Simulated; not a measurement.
# RaI2 (fluorite structure)

The computed numbers are results of PBE, scalar-relativistic (no spin polarisation) in a plane-wave PAW code at 600 eV, Γ-centred 8×8×8 mesh, 0.05 eV Gaussian smearing. The datasets are the program's generated set soft_2.

```yaml
crystal:
  lattice:
    - [0.00000, 4.25908, 4.25908]
    - [4.25908, 0.00000, 4.25908]
    - [4.25908, 4.25908, 0.00000]
  atoms:
    - { symbol: Ra, position: [0.00000, 0.00000, 0.00000] }
    - { symbol: I, position: [0.25000, 0.25000, 0.25000] }
    - { symbol: I, position: [0.75000, 0.75000, 0.75000] }
```

The start was a prototype's sites filled with these elements, not a measured cell.

The geometry was relaxed with PBE and stays fixed; the gap of the first row includes a band path, the others are on their meshes. A negative pressure means that the level wants a smaller cell.

| level | k-mesh | gap (eV) | P (GPa) | rough cost (core-min) |
| --- | --- | --- | --- | --- |
| PBE | 8×8×8 | 3.62 | 0.0 | – |

(1) What do the gap and the pressure become under LDA (8×8×8)?

(2) Give the gap and the pressure for r²SCAN (8×8×8).

(3) And under PBEsol (8×8×8): gap, pressure?

(4) And under PBE with spin–orbit coupling (8×8×8): gap, pressure?

Answers:

(1) Gap 3.28 eV, pressure -2.0 GPa; cost roughly 50 core-seconds.

(2) Gap 4.24 eV, pressure -0.1 GPa; cost roughly 70 core-seconds.

(3) Gap 3.48 eV, pressure -1.2 GPa; cost of the order of 50 core-seconds.

(4) Gap 3.51 eV, pressure 0.0 GPa; cost of the order of 4 core-minutes.

**Why the levels differ.**

To first order a pressure P at this geometry moves the equilibrium volume by ΔV/V ≈ P/B0, with B0 = 17.9 GPa from PBE's equation of state: r²SCAN −0.13/17.9 = −0.7 %, about 51.1 Å³/atom; PBEsol −1.22/17.9 = −6.8 %, about 48.0 Å³/atom; LDA −2.05/17.9 = −11.5 %, about 45.6 Å³/atom (from 51.51). These are estimates, not relaxations, and those over 6 % overshoot where the cell shrinks, since it stiffens.

The pressures rise from LDA over PBEsol to PBE. The gradient terms favour an uneven density and so weaken the binding; PBEsol's are smaller than PBE's, and LDA has none.

Spin–orbit coupling narrows the gap on the mesh by 0.12 eV: it mixes and splits the levels near the band edges, and the outer parts move into the gap.

Semilocal functionals underestimate band gaps, commonly by a third or more.

Pressures are a third of the stress tensor's trace; costs are rough, on shared cores.
